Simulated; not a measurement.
Candidate structures of MgBr2

Method: DFT, PBE, all-electron LAPW, scalar-relativistic.

Each cell is taken as listed (from a database or a relaxation; residual pressures are under 0.6 GPa and forces under 0.08 eV/Å), on meshes of about 0.2 Å⁻¹ spacing; energies are extrapolated to zero smearing, with no zero-point or thermal terms. Other structures, the observed one among them, may be missing from this set and lie lower. No run is spin-polarised.

**Question.** Order the structures by energy per atom, lowest first, and give the differences.
A.
Space group P-3m1 (No. 164). a = 3.884 Å, b = 3.884 Å, c = 7.271 Å, α = 90.00°, β = 90.00°, γ = 120.00°
```tsv
atom	site	symmetry	x	y	z
Mg	1a	-3m.	0.0000	0.0000	0.0000
Br	2d	3m.	0.3333	0.6667	0.2072
```
(CdI2 type, relaxed by us; 11×11×6 mesh on the primitive cell, smearing 0.05 eV, P = 0.0 GPa)
B.
```cif
data_structure
_symmetry_space_group_name_H-M 'Fm-3m'
_symmetry_Int_Tables_number 225
_cell_length_a 6.8406
_cell_length_b 6.8406
_cell_length_c 6.8406
_cell_angle_alpha 90.000
_cell_angle_beta 90.000
_cell_angle_gamma 90.000
_cell_volume 320.10
loop_
_atom_site_label
_atom_site_type_symbol
_atom_site_symmetry_multiplicity
_atom_site_Wyckoff_symbol
_atom_site_fract_x
_atom_site_fract_y
_atom_site_fract_z
_atom_site_occupancy
Mg1 Mg 4 a 0.00000 0.00000 0.00000 1
Br1 Br 8 c 0.25000 0.75000 0.75000 1
```
(fluorite type, relaxed by us; 9×9×9 mesh on the primitive cell, smearing 0.05 eV, P = 0.0 GPa)

**Answer.** A (0 meV/atom), B (380 meV/atom).

Time and hardware: of two timed runs behind this (inputs of 3 atoms), the shorter took 16 s of wall time and the longer 29 s, on one thread of Intel Xeon 6975P-C (Granite Rapids), where recorded. Launch command of the longer: `dft run input.yaml --threads 1 --pin off --max-ram 3072MiB --backend cpu --events-out ev --progress --plain --runs-dir out`. Some hosts were shared with other jobs. The program was a development build.
